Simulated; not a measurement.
Consider a crystal of Mg2C in space group P-6m2 (No. 187), with Mg on 2g, 1c and 1f; C on 2i. Recipe of this trial structure of Mg2C: close-packed metal layers stacked ABAC, with sites between them filled layer by layer (elements of the layers in order: Mg Mg Mg Mg).

These are results of an electronic-structure code, DFT PBE, scalar-relativistic, plane waves, PAW, not measurements. Cutoff 420 eV, Γ-centred mesh, Gaussian smearing, no spin polarisation.

The zero of energy is the elements' standard structures at the same level; no fitted shifts are applied.

Task: Which cell and coordinates does it relax to?

Result:

Space group P-6m2 (No. 187). a = 3.501 Å, b = 3.501 Å, c = 9.554 Å, α = 90.00°, β = 90.00°, γ = 120.00°
| atom | site | symmetry | x | y | z |
| --- | --- | --- | --- | --- | --- |
| Mg | 2g | 3m. | 0.0000 | 0.0000 | 0.7652 |
| Mg | 1c | -6m2 | 0.3333 | 0.6667 | 0.0000 |
| Mg | 1f | -6m2 | 0.6667 | 0.3333 | 0.5000 |
| C | 2i | 3m. | 0.6667 | 0.3333 | 0.9248 |

Around Mg on a site of symmetry 3m lie 3 C at 2.53 Å, 3 Mg at 3.02 Å, 3 Mg at 3.24 Å and 6 Mg at 3.50 Å; around Mg on a site of symmetry -6m2 lie 6 C at 2.15 Å, 6 Mg at 3.02 Å and 6 Mg at 3.50 Å; Mg on a second site of symmetry -6m2 has 6 Mg at 3.24 Å, 6 Mg at 3.50 Å and 2 C at 4.06 Å; C has 1 C at 1.44 Å, 3 Mg at 2.15 Å, 3 Mg at 2.53 Å, 6 C at 3.50 Å, 3 Mg at 3.59 Å, 6 C at 3.78 Å and 4 Mg at 4.06–4.11 Å. Another local minimum with the same sites may exist.

Task: Where does its energy lie, and is it a metal?

Result: The energy over the elements is +0.36 eV/atom and the gap on the 12×12×4 mesh of the 6-atom cell is 0 eV (a metal). It can't be a ground state, since the elements alone are lower.

The last run used Gaussian smearing of 0.10 eV. The reference form of C is held partly by dispersion forces, which this level lacks. Symmetry constrained the relaxation, so the result can be a saddle point.

Wall times with 6 atoms in the input, where recorded: PBE single point (3 runs), 5.5 to 27 s each; PBE cell relaxation (2 runs), 70 s to 2.5 min each. They ran on one thread of Intel Xeon at 2.5 GHz (Skylake/Cascade Lake). Launch command: `dft run input.yaml --threads 1 --pin off --max-ram 2560MiB --backend cpu --events-out ev --progress --plain --runs-dir out`. Each time covers all that its run computed. The hosts were shared with other jobs. The program was a development build.
